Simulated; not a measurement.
Equation of state of lithium, omega (AlB2-type)

The calculation used DFT, RPBE, plane waves (420 eV) with PAW, scalar-relativistic. The PAW files were generated under PBE, with cores re-solved for the functional.

The cell is scaled uniformly from the relaxed one, with fractional coordinates and shape fixed. Energies are extrapolated to zero smearing, pressures are those at the given smearing. Magnetic state: spin not included.

```csv
V (Å³/atom),E − E₀ (meV/atom),P (GPa)
18.568,14.8,2.08
19.412,6.1,1.26
20.256,1.4,0.58
21.100,0.0,0.01
21.944,1.4,-0.47
22.788,5.0,-0.87
23.632,10.7,-1.22
```

Fit a third-order Birch-Murnaghan equation.

V₀ = 21.08 Å³/atom, B₀ = 13.1 GPa, B₀′ = 3.3.

Timing: 7 timed runs behind this (RPBE equation of state; inputs of 3 atoms) needed 0.98 to 1.6 s of wall time each (median 1.2 s), on 2 threads (processor not recorded). The program was a development build.
